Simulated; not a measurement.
# Ge started on a Cs site and Cs started on a Sn site, 4.98 Å apart on the ideal sites in cubic perovskite CsSnBr3, 40 atoms, charge 0

All numbers come from an electronic-structure code (PAW, plane waves, no spin–orbit coupling) at the single k point (¼, ¼, ¼) without its symmetry partners. The atoms were relaxed with PBEsol in a fixed cell; other functionals are single points on those atoms unless said otherwise. The valence top and gap of the host come from its small cell on a dense mesh, with the band extrema sought between the mesh points, lined up by the mean potential, PBEsol gap 0.17 eV, HSE06 gap 0.65 eV.

Relaxed structure:

```xyz
40
Lattice="11.5000 0.0000 0.0000 0.0000 11.5000 0.0000 0.0000 0.0000 11.5000" Properties=species:S:1:pos:R:3 pbc="T T T"
Cs    0.0304   11.2988   11.4552
Cs   11.0859   11.2128    5.8267
Cs   11.3467    5.9291   11.0291
Cs   11.1513    5.6141    5.9404
Cs    5.8851   11.1033   11.3247
Cs    6.0646   11.0566    5.6162
Cs    5.8184    6.1606   11.1607
Cs    2.9423    3.1222    2.8095
Ge    5.4833    4.9954    5.3501
Sn    2.8386    2.8144    8.7512
Sn    2.9417    8.7207    2.9417
Sn    2.8390    8.5906    8.5366
Sn    8.7677    2.9871    2.9117
Sn    8.4987    2.8238    8.6579
Sn    8.7069    8.5891    2.7933
Sn    8.5753    8.5660    8.5145
Br    1.7292    2.9645   11.2193
Br    4.4286    2.7844    5.9085
Br    2.7918    8.2055   11.3658
Br    2.8288    9.6490    5.6027
Br    9.0755    2.7000   11.4158
Br    8.1243    3.1732    5.6815
Br    8.6858    8.6559   11.3893
Br    8.6358    8.4331    5.6506
Br   11.3146    2.4883    3.7169
Br   11.2019    2.6876    8.0471
Br    0.0281    8.9825    2.8524
Br   11.4475    8.6391    8.4845
Br    6.0037    4.5377    2.9185
Br    5.4157    2.8884    9.8135
Br    5.7913    8.5284    2.6912
Br    5.7073    8.5942    8.5131
Br    3.1555   11.3076    2.1373
Br    2.8867   11.3656    9.0564
Br    3.2188    6.0138    4.7190
Br    2.6826    5.6323    8.5186
Br    8.4167   11.4373    2.8787
Br    8.4246   11.4390    8.4611
Br    9.5626    5.6946    2.6679
Br    8.5888    5.6984    8.7100
```

Chemical potentials μ are those of reference phases of the elements at zero temperature by the same functional (the usual solids, diamond for C, grey Sn, and the molecules H2, N2, O2, F2, Cl2, Br2 and S8).

```tsv
functional	E(defect) − E(host) − Σ nμ + q·E_VBM (eV)	monopole (eV)	alignment (eV)	formation energy at E_F = VBM (eV)	moment (μB)	wall time, shared host
PBEsol	1.80	0.00	0.00	1.80	0 (no spin)	4.4 min on 7 threads of Neoverse-V2 (relaxation)
HSE06	1.92	0.00	0.00	1.92	0 (no spin)	3.9 min on 7 threads of Neoverse-V2
```

All elements are taken at their own reference at once; growth conditions shift these energies, within the limits that competing phases set.

The ideal cubic host may itself distort, and that gain is in these energies.

One k point and a cell of this size can leave errors of several tenths of an eV in such numbers.
